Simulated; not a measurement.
Method: DFT PBE, scalar-relativistic, plane waves, PAW. Settings: cutoff 420 eV, Γ-centred meshes spaced at most about 0.3 Å⁻¹, and about 0.25 Å⁻¹ or finer for metals (2π included), Gaussian smearing. No spin polarisation.

All energies are static (0 K, no zero-point motion).

Two relaxed structures of Al4Cl:

A.

```yaml
crystal:
  lattice:
    - [4.98147, 0.00000, 0.00000]
    - [-2.49073, 4.31408, 0.00000]
    - [0.00000, 0.00000, 5.25109]
  atoms:
    - { symbol: Al, position: [0.33333, 0.66667, 0.24760] }
    - { symbol: Al, position: [0.66667, 0.33333, 0.24760] }
    - { symbol: Al, position: [0.33333, 0.66667, 0.75240] }
    - { symbol: Al, position: [0.66667, 0.33333, 0.75240] }
    - { symbol: Cl, position: [0.00000, 0.00000, 0.50000] }
```

B.

```yaml
crystal:
  lattice:
    - [5.08050, 0.00000, 0.00000]
    - [0.00000, 5.08050, 0.00000]
    - [0.00000, 0.00000, 5.08050]
  atoms:
    - { symbol: Al, position: [0.50000, 0.50000, 0.50000] }
    - { symbol: Al, position: [0.00000, 0.50000, 0.50000] }
    - { symbol: Al, position: [0.50000, 0.00000, 0.50000] }
    - { symbol: Al, position: [0.50000, 0.50000, 0.00000] }
    - { symbol: Cl, position: [0.00000, 0.00000, 0.00000] }
```

Problem. Which is lower in energy, and by how much?

Solution. A is lower, by 178 meV/atom. A has space group P6/mmm (No. 191), 22.6 Å³/atom and no gap on its mesh; B has space group Pm-3m (No. 221), 26.2 Å³/atom and no gap. Counting Al atoms around Cl (those within 1.25 times the shortest such distance or 1.15 times the sum of covalent radii, 1.27 where that leaves under three; a plus sign parts nearer from farther groups; the shortest distance is added where it exceeds 1.18 times the sum of covalent radii), A has Cl 12 from 3.2 Å and B has Cl 12+8 from 3.6 Å. The denser one is the lower, and pressure would at first widen the difference. Even the lower one lies +0.24 eV/atom against the reference forms of the elements (uncorrected), so neither is stable at this level. In A, Al has 2 Al at 2.60–2.65 Å, 3 Al at 2.88 Å and 3 Cl at 3.17 Å; Cl has 12 Al at 3.17 Å (long against covalent radii, as for large ions). In B, Al on a site of symmetry m-3m has 6 Al at 2.54 Å; around Al on a site of symmetry 4/mmm lie 2 Al at 2.54 Å, 4 Cl at 3.59 Å and 8 Al at 3.59 Å; around Cl lie 12 Al at 3.59 Å (long against covalent radii, as for large ions). Both come from invented guesses. The lowest form computed isn't among them: it has space group I4/mmm (No. 139), 20.4 Å³/atom and lies 179 meV/atom below the best shown.

Cells relaxed within their symmetry can be saddle points. Some types were kept out of the candidates beforehand, so the set may lack a known form.
